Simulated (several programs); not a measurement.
AlAs (honeycomb monolayer) from semi-empirical methods to plane-wave DFT

AlAs (honeycomb monolayer), relaxed with r2SCAN in the unnamed code, was computed with several methods. In-plane lattice: a = 4.042 Å, b = 4.042 Å, γ = 120.0°; thickness between the outer nuclei 0.27 Å. Al is surrounded by 3 As at 2.35 Å; As is surrounded by 3 Al at 2.35 Å. These are computed values for a spin-unpolarised cell that may be hypothetical; none is a measurement.

```yaml
crystal:
  lattice:
    - [4.04151, 0.00000, 0.00000]
    - [-2.02076, 3.50005, 0.00000]
    - [0.00000, 0.00000, 24.60000]
  atoms:
    - { symbol: Al, position: [0.33333, 0.66667, 0.32789] }
    - { symbol: As, position: [0.66667, 0.33333, 0.33878] }
```
Two periodic directions, a and b.

Gaps and times are for a single point on this cell. Times are rough, from shared hosts (AMD EPYC 7R13 Processor; Arm Neoverse V2; NVIDIA H100 80GB HBM3), and each method has its own mesh and cell size. A dagger marks a closed or tiny gap in a crystal that DFT finds insulating: a failure of the method or a wrong SCF state. PM6 (MOPAC), PM7 (MOPAC), GFN1-xTB (tblite), GFN2-xTB (tblite) treat a cluster of cells at its zone centre, which samples few k points: where these miss a band edge, the gap comes out too large for that reason alone. Gaps from k meshes are read at a limited set of points (mesh, symmetry points, PBE's band edges), so each method's own least gap may be somewhat smaller. xTB and the PM methods were fitted mostly to molecules, and can miss a solid's gap by electronvolts. Minimal bases can be far off for gaps. Times of the plane-wave ladder aren't listed, since it ran on unlike processors and cards. GLLB-SC's gap includes the derivative discontinuity. d marks a direct gap, i an indirect one (no mark: not told apart), a dash a value that wasn't computed or didn't pass its checks.

```
                              method              kind  gap (eV)  atoms computed  processor time
                   GFN1-xTB (tblite)     tight binding     0.00†         cluster               –
                   GFN2-xTB (tblite)     tight binding      1.92         cluster               –
                         PM6 (MOPAC)    semi-empirical      3.86         cluster               –
                         PM7 (MOPAC)    semi-empirical      6.71         cluster               –
light PBE (260 eV and a coarse mesh)  light plane-wave    1.62 i               2           2.5 s
              PBE/single zeta (GPAW)       small basis    1.07 i               2               –
                                 PBE         semilocal    1.64 i               2               –
                                 LDA         semilocal    1.47 i               2               –
                             PBE+SOC         semilocal    1.64 i               2               –
                      GLLB-SC (GPAW)   model potential      3.51               2               –
                             LC-ωPBE            hybrid    7.26 i               2               –
                                PBE0            hybrid    3.17 i               2               –
                        Hartree-Fock    exact exchange    7.34 i               2               –
                              r2SCAN         semilocal    2.23 i               2               –
                           HSE06+SOC            hybrid    2.50 i               2               –
                               HSE06            hybrid    2.50 i               2               –
```

Against HSE06 (2.50 eV) and with closed or daggered gaps left aside, the nearest gap at the points sampled is that of HSE06+SOC (0.00 eV) and the farthest that of Hartree-Fock (+4.84 eV). HSE06 is only a yardstick of convenience, and nearness to it can be luck.

Only the rows marked +SOC include spin-orbit coupling.
